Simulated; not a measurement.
The base level is DFT PBE, scalar-relativistic, plane waves, PAW. All cells share a 420 eV cutoff and Γ-centred k meshes spaced about 0.3 Å⁻¹ or finer (0.25 for metals, 2π included). No spin polarisation.

Structures of BaHgI₄, relaxed with PBE:

A.

```cif
data_structure
_symmetry_space_group_name_H-M 'Fmmm'
_symmetry_Int_Tables_number 69
_cell_length_a 9.7364
_cell_length_b 9.7930
_cell_length_c 12.3923
_cell_angle_alpha 90.000
_cell_angle_beta 90.000
_cell_angle_gamma 90.000
_cell_volume 1181.59
loop_
_atom_site_label
_atom_site_type_symbol
_atom_site_symmetry_multiplicity
_atom_site_Wyckoff_symbol
_atom_site_fract_x
_atom_site_fract_y
_atom_site_fract_z
_atom_site_occupancy
Ba1 Ba 4 a 0.00000 0.00000 0.00000 1
Hg1 Hg 4 b 0.50000 0.00000 0.00000 1
I1 I 8 i 0.50000 0.00000 0.21807 1
I2 I 8 e 0.75000 0.25000 0.00000 1
```

B.

```cif
data_structure
_symmetry_space_group_name_H-M 'P2/m'
_symmetry_Int_Tables_number 10
_cell_length_a 7.7868
_cell_length_b 4.7244
_cell_length_c 8.2807
_cell_angle_alpha 90.000
_cell_angle_beta 90.877
_cell_angle_gamma 90.000
_cell_volume 304.59
loop_
_atom_site_label
_atom_site_type_symbol
_atom_site_symmetry_multiplicity
_atom_site_Wyckoff_symbol
_atom_site_fract_x
_atom_site_fract_y
_atom_site_fract_z
_atom_site_occupancy
Ba1 Ba 1 f 0.00000 0.50000 0.50000 1
Hg1 Hg 1 a 0.00000 0.00000 0.00000 1
I1 I 2 m 0.23891 0.00000 0.30110 1
I2 I 2 n 0.77707 0.50000 0.13489 1
```

C.

```cif
data_structure
_symmetry_space_group_name_H-M 'P-3m1'
_symmetry_Int_Tables_number 164
_cell_length_a 4.7183
_cell_length_b 4.7183
_cell_length_c 15.5506
_cell_angle_alpha 90.000
_cell_angle_beta 90.000
_cell_angle_gamma 120.000
_cell_volume 299.82
loop_
_atom_site_label
_atom_site_type_symbol
_atom_site_symmetry_multiplicity
_atom_site_Wyckoff_symbol
_atom_site_fract_x
_atom_site_fract_y
_atom_site_fract_z
_atom_site_occupancy
Ba1 Ba 1 b 0.00000 0.00000 0.50000 1
Hg1 Hg 1 a 0.00000 0.00000 0.00000 1
I1 I 2 d 0.66667 0.33333 0.89775 1
I2 I 2 d 0.66667 0.33333 0.36808 1
```

With PBE the energies per atom relative to A are: B −42 meV, C −30 meV.

**Question.** Does r2SCAN, as single points on these cells at 500 eV, keep the order?

**Answer.** Two of them come within 10 meV/atom on cells that aren't relaxed at this level, so their order isn't resolved.

```json
{"cell": "A", "group": "Fmmm", "coarse PBE screen (meV/atom, to 10)": "0", "PBE, fine mesh (meV/atom)": "0", "r2SCAN at the PBE cell (meV/atom)": "0", "r2SCAN pressure (GPa)": "-0.5", "gap PBE (eV)": "1.23", "gap r2SCAN (eV)": "1.57"}
{"cell": "B", "group": "P2/m", "coarse PBE screen (meV/atom, to 10)": "-50", "PBE, fine mesh (meV/atom)": "-42", "r2SCAN at the PBE cell (meV/atom)": "-24", "r2SCAN pressure (GPa)": "-0.4", "gap PBE (eV)": "1.29", "gap r2SCAN (eV)": "1.56"}
{"cell": "C", "group": "P-3m1", "coarse PBE screen (meV/atom, to 10)": "-40", "PBE, fine mesh (meV/atom)": "-30", "r2SCAN at the PBE cell (meV/atom)": "-8", "r2SCAN pressure (GPa)": "-0.4", "gap PBE (eV)": "1.35", "gap r2SCAN (eV)": "1.62"}
```

Energies count from A, gaps are read on the mesh, and pressure is positive in compression.

No dispersion correction is applied, so the spacing and binding between layers, chains or molecules are poorly described (P2/m, P-3m1), and this can change margins and order among such cells. Spin–orbit coupling, which can matter for Hg and I, is left out. Kohn–Sham gaps at this level usually fall short of measured ones. The missing spin–orbit coupling can work the other way here. With atoms moved at random, B (by 49 meV/atom) fell into a lower structure. A and C had no clear such test and can be saddle points.

Wall time of the runs, where recorded: r2SCAN single point (3 runs, 6 atoms), 33 s to 1.9 min each on one thread; PBE cell relaxation (3 runs, 6 atoms), 64 s to 7.4 min each on one thread; PBE phonon run, 19 min on 3 threads. They ran on Arm Neoverse V1. Launch command of the longest: `dft run input.yaml --threads 3 --pin off --max-ram 7680MiB --backend cpu --events-out ev --progress --plain --runs-dir out`. Each time covers all that its run computed. The hosts were shared, and the program was a development build.
